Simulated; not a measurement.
# Structures of Ba₃Os: which is lowest?

Plane-wave DFT with scalar-relativistic PAW potentials, cutoff 420 eV, Γ-centred meshes chosen by cell and gap, Gaussian smearing with energies taken to zero width. Every cell was relaxed (cell and atoms) in a run of its own, within the symmetry of its start. Functional: PBE.

Relaxed structures (starts from databases or built by putting these elements on another compound's sites):
A. Fm-3m, 4 atoms in the computed cell, a = 8.030 Å; sites (symmetry × multiplicity) Ba -43m × 8 + m-3m × 4, Os m-3m × 4; start: built
B. Pm-3m, 4 atoms in the computed cell, a = 5.134 Å; sites (symmetry × multiplicity) Ba 4/mm.m × 3, Os m-3m × 1; start: built
C. Pm-3n, 8 atoms in the computed cell, a = 6.457 Å; sites (symmetry × multiplicity) Ba -4m.2 × 6, Os m-3. × 2; start: built

Problem. Rank them by energy. Could pressure change the order?

Solution.
```csv
structure,group,E − E(lowest) (meV/atom),V (Å³/atom),gap on mesh (eV)
A,Fm-3m,0.0,32.36,0.00
B,Pm-3m,42,33.82,0.00
C,Pm-3n,86,33.65,0.00
```

A is lowest, 42 meV/atom under B. The lowest is also the densest of these, so pressure wouldn't bring one of the others in at first order. Other structures may lie lower than all of these, and vibrations aren't counted.

Spin-orbit coupling is left out, which matters for the bands of heavy elements.

Run times: 3 timed runs behind this (PBE cell relaxation; inputs of 4 to 8 atoms) took 23 to 98 s of wall time each, on one thread of Arm Neoverse V1. Launch command: `dft run input.yaml --threads 1 --pin off --max-ram 2560MiB --backend cpu --events-out ev --progress --plain --runs-dir out`. The hosts were shared, so the times are rough. The program was a development build.
